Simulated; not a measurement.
## Two states of MnHO2

```
Mn O H
1.0
     5.14133    0.00000    0.00000
    -2.15948   -4.84074    0.00000
     0.00000    0.00000   21.72293
Mn O H
4 8 4
Direct
  0.77246 0.75587 0.40013
  0.25625 0.75674 0.52037
  0.23911 0.25428 0.39447
  0.78865 0.26891 0.51486
  0.88752 0.12736 0.42794
  0.16479 0.40083 0.54662
  0.16706 0.90870 0.60871
  0.89713 0.63287 0.48704
  0.38355 0.63490 0.42659
  0.66060 0.88991 0.54866
  0.66502 0.39750 0.60808
  0.39214 0.13890 0.48906
  0.28152 0.72810 0.40296
  0.74399 0.78852 0.52491
  0.71097 0.26865 0.39129
  0.30681 0.24040 0.51074
```

Level: PBE, with U_eff = 4.5 eV on Mn d (all-electron-ortho-atomic projectors), dipole correction along c with an applied field of 0.199 V/Å; 420 eV; 4×4×1 Γ-centred mesh; fermi-dirac occupations (width 0.052 eV); the program, fixed geometry.

State A: Mn1 up, Mn2 up, Mn3 up, Mn4 up, O7 down, O11 down (collinear spin). State B: Mn1 up, Mn2 up, Mn3 down, Mn4 up, O7 down, O11 down (collinear spin).

Task: Compare the two self-consistent states.

Result: State B is lower by 27.0 meV an atom at zero smearing.

| state | free energy (meV/atom) | largest moment in a small sphere (μB) | net moment (μB/cell) | gap on mesh (eV) | pressure (GPa) | largest force (eV/Å) |
| --- | --- | --- | --- | --- | --- | --- |
| A | 26.9 | 3.82 | 14.00 | 0.04 (under the smearing) | 2.7 | 3.73 |
| B | 0.0 | 3.78 | 4.00 | 0.14 | 2.2 | 3.43 |

Origin: a slab in vacuum, so it need not be a known compound. Caveats: the exchange-correlation potential is rough where the density is thin; another magnetic order, which this cell may not hold, can open a gap; the k mesh is coarse if the cell is a metal; atoms or cell far from equilibrium; the gap is not wide against the smearing; stress is the mean over slab and vacuum.

Timing: of two timed runs behind this (inputs of 16 atoms), the shorter took 56 s of wall time and the longer 1.9 min, on 2 threads (processor not recorded). The program was a development build.
